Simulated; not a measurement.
**Notes on ZrGeSe**

```
Zr Se Ge
1.0
     3.70727    0.00000    0.00000
     0.00000    3.70727    0.00000
     0.00000    0.00000    8.19873
Zr Se Ge
2 2 2
Direct
  0.00000 0.50000 0.27600
  0.50000 0.00000 0.72400
  0.00000 0.50000 0.62200
  0.50000 0.00000 0.37800
  0.00000 0.00000 0.00000
  0.50000 0.50000 0.00000
```

The numbers come from plane-wave PAW DFT: PBE, no spin polarisation, 420 eV, 7×7×3 Γ-centred k points, gaussian occupations (width 0.0137 eV). Nothing was relaxed.

**Stress.** The pressure is 3.9 GPa (compression positive), so with the atoms held at these fractions the cell would first expand; the forces are large, so a full relaxation may end otherwise. The principal stresses 2.7, 4.6, 4.6 GPa differ, so its shape would change too.
**Contacts.** Ge–Ge at 2.62 Å: least valence density 0.34 e/Å³ and ELF 0.54 there. Zr–Se at 2.75 Å: least valence density 0.32 e/Å³ and ELF 0.27 there. Zr–Ge at 2.93 Å: least valence density 0.25 e/Å³ and ELF 0.33 there. These are pseudo-fields; inside the PAW spheres they differ from the all-electron ones.
**Formation energy.** -1.02 eV an atom against the elements' usual phases (free molecules for gases, crystals otherwise, with no correction for O₂ or N₂), so it is bound against them; other compounds may still compete. Relaxing would lower it.
**Charges.** Bader charges in e: Zr +1.60, Ge -0.53, Se -1.07. In the mean Zr gives up most and Se takes most.
**At the Fermi level.** It is a metal, with about 0.63 states/eV a cell as the mean within 0.25 eV of the Fermi level, mostly Zr d (69 %).
**Forces.** The largest is on Zr2 (and as large on other atoms): 1.40 eV/Å, components (0.00, 0.00, 1.40). It makes 108° with the line to a nearest neighbour, Se3 at 2.75 Å.

Origin: a known structure type with other elements, at an estimated volume, so it need not be a known compound.

Run time: the run behind this (6 atoms in its input) took 79 s of wall time on one thread (processor not recorded). The program was a development build.
